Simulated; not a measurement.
A trial cell of Mg5CdSe6, before relaxation:

Space group P-4m2 (No. 115). a = 4.034 Å, b = 4.034 Å, c = 17.115 Å, α = 90.00°, β = 90.00°, γ = 90.00°
```csv
atom,site,symmetry,x,y,z
Mg,2e,2mm.,0.0000,0.0000,0.6667
Mg,2f,2mm.,0.5000,0.5000,0.8333
Mg,1c,-4m2,0.5000,0.5000,0.5000
Cd,1a,-4m2,0.0000,0.0000,0.0000
Se,2g,2mm.,0.5000,0.0000,0.7500
Se,2g,2mm.,0.0000,0.5000,0.9167
Se,2g,2mm.,0.5000,0.0000,0.4167
```

Theory: DFT PBE, scalar-relativistic, plane waves, PAW. Cutoff 420 eV, Gaussian smearing, Γ-centred meshes. Cell and atoms relax first on a coarse mesh and then on a converged one. In between, the cell is made exact in the group found at 0.06 Å. The steps can't lower the symmetry of their start. No spin polarisation.

A guess keeps its type if space group and coordination stay and the shape of the cell changes little (axis ratios within about 15 %, angles within 6°); the volume may change.

Question: Will the relaxed cell still be of the starting type?

Answer: It keeps its type. The symmetry stays P-4m2 (No. 115). The volume per atom grows by 18.0 %, from 23.2 to 27.4 Å³. The shortest distance goes from 2.47 Å (Cd–Se and Mg–Se) to 2.59 Å (Mg–Se). The ratio c/a of the conventional cell changes by a factor of 1.00. Counting neighbours within 15 % of an atom's shortest distance, the start has Cd 4, Mg 4, Se 4 and the end Cd 4, Mg 4, Se 4.

Formation energies are uncorrected and refer to the elements' standard structures at the same level.

Question: At what energy does it end?

Answer: −1.150 eV/atom. It lies below the elements, which doesn't yet make it stable against other compounds or structures.

The last run used a 6×6×2 mesh (in the run's order of axes) for its 12-atom cell and Gaussian smearing of 0.02 eV. The reference form of Se is held partly by dispersion forces, which this level lacks. A later test with randomly moved atoms came back to the same energy, though modes that don't fit the test's cell weren't probed.

Wall-clock times with 12 atoms in the input, where recorded: PBE single point, 18 s; PBE cell relaxation (2 runs), 1.9 to 6 min each. They ran on one thread of Intel Xeon at 2.5 GHz (Skylake/Cascade Lake). Launch command: `dft run input.yaml --threads 1 --pin off --max-ram 2560MiB --backend cpu --events-out ev --progress --plain --runs-dir out`. Each time covers all that its run computed. The hosts were shared, so the times are rough. The program was a development build.
